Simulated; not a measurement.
This Pd2PtS6 structure is the end of a relaxation. The cell was found from a structure generator's guess, not taken from experiment.

All numbers below come from DFT PBE, scalar-relativistic, plane waves, PAW. Cutoff 420 eV, Γ-centred mesh, Gaussian smearing, no spin polarisation.

```
CELL_PARAMETERS angstrom
6.17050 0.00000 0.00000
-3.08525 5.34381 0.00000
0.00000 0.00000 6.27309
ATOMIC_POSITIONS crystal
Pd 0.66667 0.33333 0.00000
Pd 0.33333 0.66667 0.00000
Pt 0.00000 0.00000 0.00000
S 0.66688 0.66688 0.19700
S 0.33312 0.00000 0.19700
S 0.00000 0.33312 0.19700
S 0.00000 0.66688 0.80300
S 0.66688 0.00000 0.80300
S 0.33312 0.33312 0.80300
```

Formation energies are uncorrected and refer to the elements' standard structures at the same level.

Q: What space group does it have?

A: P-31m (No. 162), with Pd and Pt ordered on cadmium iodide sites. Conventional cell: a = 6.171 Å, c = 6.273 Å. Pd has 6 S at 2.40 Å; around Pt lie 6 S at 2.40 Å; S has 1 Pt at 2.40 Å and 2 Pd at 2.40 Å.

Q: How far does it lie from the elements in energy?

A: −0.247 eV/atom. A negative formation energy is needed for stability but isn't enough: competing phases decide.

Q: Is it a metal?

A: No, the gap on the 6×6×6 mesh is 1.00 eV.

The last run used a 6×6×6 mesh for its 9-atom cell and Gaussian smearing of 0.02 eV. Weakly bound directions are ill-defined at this level, which has no dispersion term. These runs have no spin–orbit coupling, which can matter for Pt. Kohn–Sham gaps at this level usually fall short of measured ones. The reference form of S is held partly by dispersion forces, which this level lacks. A later test with randomly moved atoms came back to the same energy, though modes that don't fit the test's cell weren't probed.

Wall times with 9 atoms in the input, where recorded: PBE single point, 3.4 s; PBE cell relaxation (3 runs), 25 to 67 s each. They ran on one thread of Intel Xeon 6975P-C (Granite Rapids). Launch command: `dft run input.yaml --threads 1 --pin off --max-ram 2560MiB --backend cpu --events-out ev --progress --plain --runs-dir out`. This isn't a like-for-like benchmark. The hosts were shared, so the times are rough. The program was a development build.
